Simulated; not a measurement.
An input:

```yaml
crystal:
  lattice:
    - [-1.384012991, 1.681167087, 1.2336292404]
    - [1.681167087, -1.384012991, 1.2336292404]
    - [2.8668294151, 2.8668294151, -0.6893909693]
  atoms:
    - { symbol: Ni, position: [0.0416460737, 0.9583539263, 1.0], spin: 0.7 }
    - { symbol: Ni, position: [0.7083539263, 0.2916460737, 0.5], spin: 0.7 }
hamiltonian:
  xc: revpbe
  pseudopotentials:
    kind: paw
    paw:
      Ni: "pseudopotentials/Ni.paw"
basis:
  ecutwfc: 420
  fft_grid_basis: typed
kpoints:
  mp_grid: { grid: [16, 16, 9], shift: [0, 0, 0] }
magnetization:
  spin_polarized: true
scf:
  occupations: { method: fermi_dirac, width: 0.05 }
  lower_state_search: "off"
output:
  stress: true
```

and its output:

```
Engine: dft, x86_64-unknown-linux-gnu
Pseudopotentials: kind: paw
Pseudopotential: Ni, paw, valence charge 18, recommended cutoff 420 eV (normal) 
Functional definition: revPBE
  parameter kappa = 1.245
  parameter beta = 0.06672455060314922
  exchange = pbe_x(kappa = kappa, mu = beta*pi^2/3)
  correlation = pbe_c(beta = beta)
Crystal: 2 atoms, lattice volume = 22.309 Å³
Basis set: ecut = 420 eV, 427 PW (Γ)
Bands: 23, of which v1, the nominal top of the filled ones, is band 18 counted from 1 (17 counted from 0)
Symmetry: 4 space group operations
Space group: C2/c (ITA 15), of the structure as read, at distance tolerance 2.8e-5 Å
Magnetic group: BNS 15.85 (UNI 92), of the structure as read, at distance tolerance 2.8e-5 Å
k-points: 617 of 2304
Non-local potential: Ni, projectors of the file, l = 0: 3, l = 1: 2, l = 2: 3, l = 3: 1
PAW form: soft (Blöchl's): semilocal exchange-correlation on the pseudo side does not see the compensation charge
PAW frozen core: Ni, regenerated for the run's functional, and the local potential with it (the file was generated under x = pbe(κ = 0.804, μ = 0.2195149727645171), c = pbe(β = 0.06672455060314922))
PAW one-centre angular grid: Ni, 590 points (default); XC on 64 Gauss nodes
Initial density: superposition of atomic densities (chi_scale 0.1, normalization cell)
Starting moments: Σ|m| = 1.4 μB on 2 of 2 sites
Initial wavefunctions: pseudopotential atomic-orbital guess
Functional: x = revpbe(κ = 1.245, μ = 0.2195149727645171), c = pbe(β = 0.06672455060314922)
iter 1 solved again at ethr=6.64e-4 eV; its pass at ethr=3.10e-3 eV (dr2=2.39e-1 eV) is discarded
SCF iter   1: F=—  HF=-11686.535403 eV  |F-HF|=—  |Δ(HF+E_count)|=         —  Δρ=2.93e-2 (↑2.93e-2 ↓1.88e-2)  dr2=2.39e-1  dr2_m=1.23e-2  M=1.209 μB ∫|m|=1.265 μB  β_m=0.30  ethr=6.64e-4  ⟨swp⟩=1.0  Hψ=143640  notcnv=0
SCF iter   2: F=—  HF=-11686.536725 eV  |F-HF|=—  |Δ(HF+E_count)|=   1.32e-3  Δρ=1.55e-2 (↑1.55e-2 ↓5.83e-3)  dr2=3.30e-2  dr2_m=1.31e-2  M=1.236 μB ∫|m|=1.312 μB  β_m=0.30  ethr=6.64e-4  ⟨swp⟩=2.7  Hψ=44801  notcnv=0
SCF iter   3: F=—  HF=-11686.542138 eV  |F-HF|=—  |Δ(HF+E_count)|=   5.41e-3  Δρ=1.17e-2 (↑1.17e-2 ↓4.14e-3)  dr2=1.42e-2  dr2_m=9.90e-3  M=1.239 μB ∫|m|=1.335 μB  β_m=1.00  ethr=9.17e-5  ⟨swp⟩=2.0  Hψ=35659  notcnv=0
SCF iter   4: F=—  HF=-11686.541680 eV  |F-HF|=—  |Δ(HF+E_count)|=   4.59e-4  Δρ=3.18e-3 (↑3.18e-3 ↓2.87e-3)  dr2=3.54e-4  dr2_m=1.73e-3  M=1.235 μB ∫|m|=1.382 μB  β_m=1.00  ethr=3.95e-5  ⟨swp⟩=2.5  Hψ=50075  notcnv=0
SCF iter   5: F=—  HF=-11686.543250 eV  |F-HF|=—  |Δ(HF+E_count)|=   1.57e-3  Δρ=2.37e-3 (↑1.29e-3 ↓2.37e-3)  dr2=1.07e-4  dr2_m=6.71e-4  M=1.245 μB ∫|m|=1.409 μB  β_m=1.00  ethr=9.84e-7  ⟨swp⟩=2.3  Hψ=54113  notcnv=0
SCF iter   6: F=—  HF=-11686.545256 eV  |F-HF|=—  |Δ(HF+E_count)|=   2.01e-3  Δρ=1.87e-3 (↑6.84e-4 ↓1.87e-3)  dr2=1.78e-4  dr2_m=3.28e-4  M=1.256 μB ∫|m|=1.426 μB  β_m=1.00  ethr=2.98e-7  ⟨swp⟩=2.0  Hψ=46266  notcnv=0
SCF iter   7: F=—  HF=-11686.546766 eV  |F-HF|=—  |Δ(HF+E_count)|=   1.51e-3  Δρ=1.37e-3 (↑5.75e-4 ↓1.37e-3)  dr2=8.34e-5  dr2_m=1.91e-4  M=1.266 μB ∫|m|=1.439 μB  β_m=1.00  ethr=2.98e-7  ⟨swp⟩=2.0  Hψ=38835  notcnv=0
SCF iter   8: F=—  HF=-11686.547850 eV  |F-HF|=—  |Δ(HF+E_count)|=   1.08e-3  Δρ=1.12e-3 (↑5.26e-4 ↓1.12e-3)  dr2=4.78e-5  dr2_m=1.37e-4  M=1.274 μB ∫|m|=1.449 μB  β_m=1.00  ethr=2.32e-7  ⟨swp⟩=2.1  Hψ=37361  notcnv=0
SCF iter   9: F=—  HF=-11686.548622 eV  |F-HF|=—  |Δ(HF+E_count)|=   7.72e-4  Δρ=8.40e-4 (↑8.40e-4 ↓4.90e-4)  dr2=1.86e-5  dr2_m=8.97e-5  M=1.281 μB ∫|m|=1.458 μB  β_m=1.00  ethr=1.33e-7  ⟨swp⟩=2.0  Hψ=46070  notcnv=0
SCF iter  10: F=—  HF=-11686.549137 eV  |F-HF|=—  |Δ(HF+E_count)|=   5.15e-4  Δρ=7.94e-4 (↑5.42e-4 ↓7.94e-4)  dr2=8.93e-6  dr2_m=9.09e-5  M=1.288 μB ∫|m|=1.466 μB  β_m=1.00  ethr=5.16e-8  ⟨swp⟩=2.0  Hψ=40759  notcnv=0
SCF iter  11: F=—  HF=-11686.549470 eV  |F-HF|=—  |Δ(HF+E_count)|=   3.33e-4  Δρ=5.60e-4 (↑5.60e-4 ↓4.86e-4)  dr2=7.34e-7  dr2_m=5.59e-5  M=1.293 μB ∫|m|=1.473 μB  β_m=1.00  ethr=2.48e-8  ⟨swp⟩=2.4  Hψ=47175  notcnv=0
SCF iter  12: F=—  HF=-11686.549726 eV  |F-HF|=—  |Δ(HF+E_count)|=   2.55e-4  Δρ=4.84e-4 (↑4.57e-4 ↓4.84e-4)  dr2=1.32e-7  dr2_m=4.52e-5  M=1.298 μB ∫|m|=1.479 μB  β_m=0.30  ethr=2.04e-9  ⟨swp⟩=2.0  Hψ=51472  notcnv=0
Mixer restart at iter 12: flushing history
spin-set hold released at iteration 12 (site moments contracting): the magnetisation degrees of freedom join the quasi-Newton model from the next iteration; the mixer history was flushed
SCF iter  13: F=—  HF=-11686.549994 eV  |F-HF|=—  |Δ(HF+E_count)|=   2.69e-4  Δρ=7.28e-4 (↑6.78e-4 ↓7.28e-4)  dr2=4.71e-7  dr2_m=1.01e-4  M=1.302 μB ∫|m|=1.483 μB  β_m=0.41  ethr=2.78e-10  ⟨swp⟩=4.9  Hψ=110357  notcnv=0
SCF iter  14: F=—  HF=-11686.550327 eV  |F-HF|=—  |Δ(HF+E_count)|=   3.32e-4  Δρ=8.38e-4 (↑8.38e-4 ↓7.52e-4)  dr2=8.28e-7  dr2_m=1.29e-4  M=1.314 μB ∫|m|=1.498 μB  β_m=0.82  ethr=3.66e-10  ⟨swp⟩=3.0  Hψ=72587  notcnv=0
SCF iter  15: F=—  HF=-11686.550459 eV  |F-HF|=—  |Δ(HF+E_count)|=   1.32e-4  Δρ=1.05e-3 (↑5.79e-4 ↓1.05e-3)  dr2=3.20e-4  dr2_m=1.23e-5  M=1.330 μB ∫|m|=1.517 μB  β_m=0.52  ethr=3.66e-10  ⟨swp⟩=3.3  Hψ=76542  notcnv=0
SCF iter  16: F=—  HF=-11686.550394 eV  |F-HF|=—  |Δ(HF+E_count)|=   6.46e-5  Δρ=4.70e-5 (↑4.51e-5 ↓4.70e-5)  dr2=8.79e-7  dr2_m=7.92e-8  M=1.328 μB ∫|m|=1.516 μB  β_m=0.48  ethr=3.66e-10  ⟨swp⟩=3.1  Hψ=75177  notcnv=0
iter 17 did not close the SCF: its close was put off for a magnetic moment that had not settled (scf_convergence_deferred on its scf_iter line)
SCF iter  17: F=-11686.550394 eV  HF=-11686.550394 eV  |F-HF|=2.31e-8  |Δ(HF+E_count)|=   5.74e-8  Δρ=1.15e-5 (↑1.15e-5 ↓1.12e-5)  dr2=9.62e-9  dr2_m=2.29e-8  M=1.328 μB ∫|m|=1.516 μB  β_m=0.74  ethr=2.78e-10  ⟨swp⟩=2.5  Hψ=108237  notcnv=0
SCF iter  18: F=-11686.550394 eV  HF=-11686.550394 eV  |F-HF|=3.29e-10  |Δ(HF+E_count)|=   3.35e-8  Δρ=1.44e-6 (↑9.04e-7 ↓1.44e-6)  dr2=1.46e-10  dr2_m=2.16e-10  M=1.328 μB ∫|m|=1.516 μB  ethr=2.67e-11  ⟨swp⟩=1.9  Hψ=89525  notcnv=0
SCF 1 converged in 18 iterations: F = -11686.550394 eV  dr2 = 1.46e-10
SCF converged after 18 iterations
Magnetization: 1.3282 μB (18.6641 up, 17.3359 down)
Absolute magnetization: 1.5174 μB (∫|ρ↑−ρ↓|, with the PAW one-centre terms)
Spin contamination: 0.0154 ħ² per cell (⟨S²⟩ above its minimum at these occupations)
Per-site moments (μB) at R_I (Å): [(0.7043576088897155, 1.0323759917874034), (0.7043576088897153, 1.0323759917874034)]
Free energy (F): -11686.550394 eV
Harris-Foulkes:  -11686.550394 eV  (|F-HF|=3.29e-10)
Internal energy: -11686.512051 eV  (E = F + TS)
E sigma→0 (E₀):  -11686.531222 eV
Entropy (-TS):   -0.038343 eV (-19.172 meV/atom)
Fermi energy:    17.756511 eV
--- Per-component energies (eV) ---
  E_band       = -583.904767
  E_kinetic    = 562.874649
  E_local      = -6957.746682  (includes V_loc(G=0)·N_el)
  E_nonlocal   = 1271.710442
  E_hartree    = 2903.970778
  E_xc         = -169.077330
  E_vxc        = -217.806584  (∫ρ·V_xc dr)
  E_paw        = -3267.439765  (= ΣΔE_a)
  E_vpaw       = -1050.880424  (= ΣTr[D̂ρ^β])
  E_aug_tail   = 0.001035  (compensation charges beyond the density's cutoff)
  E_ewald      = -6030.742213
  E_core_change = -0.062964  (= ΣΔE_core)
  E_smearing   = -0.038343  (= −TS)
  E_closure    = 0.000000  (closes the sum)
  Σ components = -11686.550394   (vs F -11686.550394, Δ=0.00e0)
--- Stress (GPa, compression-positive) ---
        0.046149      -0.068531       0.004466
       -0.068531       0.046149       0.004466
        0.004466       0.004466       0.105309
  P = ⅓ Tr σ = 0.0659 GPa (0.659 kbar)
```

Command:

```sh
dft run input.yaml --threads 2 --pin off --max-ram 5120MiB --backend cpu --events-out ev --progress --plain --runs-dir out
```

On 2 threads of Intel(R) Xeon(R) Platinum 8488C (Sapphire Rapids) (shared host) this took about 33 s of wall time and 60 s of CPU time.
